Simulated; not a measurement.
Free-standing sheet of BN (a trial structure of the honeycomb type), cell area 5.451 Å²:

```yaml
crystal:
  lattice:
    - [2.50884, 0.00000, 0.00000]
    - [-1.25442, 2.17272, 0.00000]
    - [0.00000, 0.00000, 28.00000]
  periodic: [true, true, false]
  atoms:
    - { symbol: B, position: [0.33333, 0.66667, 0.50000] }
    - { symbol: N, position: [0.66667, 0.33333, 0.50000] }
```

Theory: DFT PBE+D3(BJ), scalar-relativistic, plane waves, PAW. Cutoff 420 eV; k points 12×12×1 on the computed 2-atom cell (Γ-centred); Gaussian smearing, width 0.02 eV; no spin polarisation. No periodic images along c.

In an external field along +c, atoms held, its energy changes by -1.250 meV a cell at +0.2 V/Å and by -1.250 meV at −0.2 V/Å.

(1) What dipole and polarisability along c does the sheet have?

(2) What thickness does that polarisability stand for?

(3) Predict the energy change at +0.35 V/Å.

Answers

(1) ΔE = −pF − αF²/2. The odd part gives p = −[ΔE(+F) − ΔE(−F)]/(2F) = 0.0000 e·Å a cell (none within the accuracy). The even part gives α = −[ΔE(+F) + ΔE(−F)]/F² = 0.0625 e·Å²/V.

(2) α/(ε0·A) = 0.0625 × 180.95/5.451 = 2.07 Å. For a slab of thickness t and dielectric constant ε this equals t(1 − 1/ε), so it is the thickness over which the sheet would screen the field wholly.

(3) −p·0.35 − α·0.35²/2 = -3.83 meV; the calculation gives -3.83 meV, so the response is still linear.

Run times: 4 timed runs behind this (PBE+D3(BJ) single point; inputs of 2 atoms) took 3.1 to 82 s of wall time each, on one thread (processor not recorded). The program was a development build.
